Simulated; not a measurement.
The calculation used DFT PBE, scalar-relativistic, plane waves, PAW. All cells share a 420 eV cutoff and Γ-centred k meshes spaced at most about 0.3 Å⁻¹ (2π included). No spin polarisation.

All energies are static (0 K, no zero-point motion).

Task: Which of these relaxed structures of Mg2ZnO3 is the lowest in energy?
A.

```
Mg Zn O
1.0
    -1.63721    1.63721    6.85765
     1.63721   -1.63721    6.85765
     1.63721    1.63721   -6.85765
Mg Zn O
2 1 3
Direct
  0.66630 0.66630 0.00000
  0.33370 0.33370 0.00000
  0.00000 0.00000 0.00000
  0.58452 0.08452 0.50000
  0.25000 0.75000 0.50000
  0.91548 0.41548 0.50000
```

B.

```
Mg Zn O
1.0
     2.62342   -4.54074    0.00000
     2.62342    4.54074    0.00000
    -1.75408    0.00000    4.93434
Mg Zn O
4 2 6
Direct
  0.00000 0.00000 0.50000
  0.33174 0.66826 0.50000
  0.66826 0.33174 0.50000
  0.50000 0.50000 0.00000
  0.16622 0.83378 0.00000
  0.83378 0.16622 0.00000
  0.91404 0.58501 0.25606
  0.41498 0.08596 0.74394
  0.58501 0.91404 0.25606
  0.08596 0.41498 0.74394
  0.25592 0.25592 0.25437
  0.74408 0.74408 0.74563
```

Result: B. The other, A, lies 15 meV/atom higher. Forms: B C2/m; A I-4m2. Counting O atoms around Mg and Zn (those within 1.25 times the shortest such distance or 1.15 times the sum of covalent radii): B has Mg 6, Zn 6; A has Mg 4, Zn 4. Both come from invented guesses. The lowest form computed isn't among them: it has Mg and Zn ordered on wurtzite sites, space group Cmc2_1 (No. 36), 12.2 Å³/atom and lies 8 meV/atom below the best shown.

Cells relaxed within their symmetry can be saddle points. Some structure types and database cells were kept out of the candidates from the start, so a known form may be missing.
